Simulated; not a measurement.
## Is this BeH₂ structure a true minimum?

The structure comes from a generated guess, relaxed at this level; another structure or a mixture of phases may lie lower.

The calculation used DFT PBE, scalar-relativistic, plane waves, PAW. Cutoff 420 eV; k points 6×6×6 on the computed 12-atom cell (Γ-centred); Gaussian smearing, width 0.02 eV; no spin polarisation.

The cell below (12 atoms, space group C222_1 (No. 20)) is relaxed within its symmetry.

```
Be H
1.0
     3.34199   -3.60452    0.00000
     3.34199    3.60452    0.00000
     0.00000    0.00000    4.04780
Be H
4 8
Cartesian
  4.6393 -1.1461 2.5668
  2.0447 1.1461 0.5429
  4.6393 1.1461 1.4810
  2.0447 -1.1461 3.5049
  4.4883 -2.2089 1.6316
  2.1957 2.2089 3.6555
  5.3107 0.0000 2.0239
  3.3420 -0.7911 3.0358
  3.3420 0.7911 1.0119
  1.3732 0.0000 0.0000
  2.1957 -2.2089 0.3923
  4.4883 2.2089 2.4162
```

For the test it was strained at random (σ = 1.5 % a component), the atoms were moved at random (σ = 0.10 Å), and all was relaxed again on a coarse 4×4×4 mesh (in the run’s order of axes) with 0.10 eV smearing, with no symmetry imposed.

Problem. What happens?

Solution. It returns, within 1 meV/atom of the unmoved cell on that mesh and with the same symmetry when read at 0.1 Å (P1 at 0.01 Å, so small strains and shifts remain). No instability shows in this cell; modes of other wave vectors, which need another repeat, aren't tested.

Wall time of the runs with 12 atoms in the input, where recorded: PBE single point, 3.3 s; PBE cell relaxation (2 runs), 28 to 30 s each. They ran on one thread of Arm Neoverse V1. Launch command: `dft run input.yaml --threads 1 --pin off --max-ram 2560MiB --backend cpu --events-out ev --progress --plain --runs-dir out`. The times give a sense of scale, and aren't a controlled comparison. The hosts were shared with other jobs. The program was a development build.
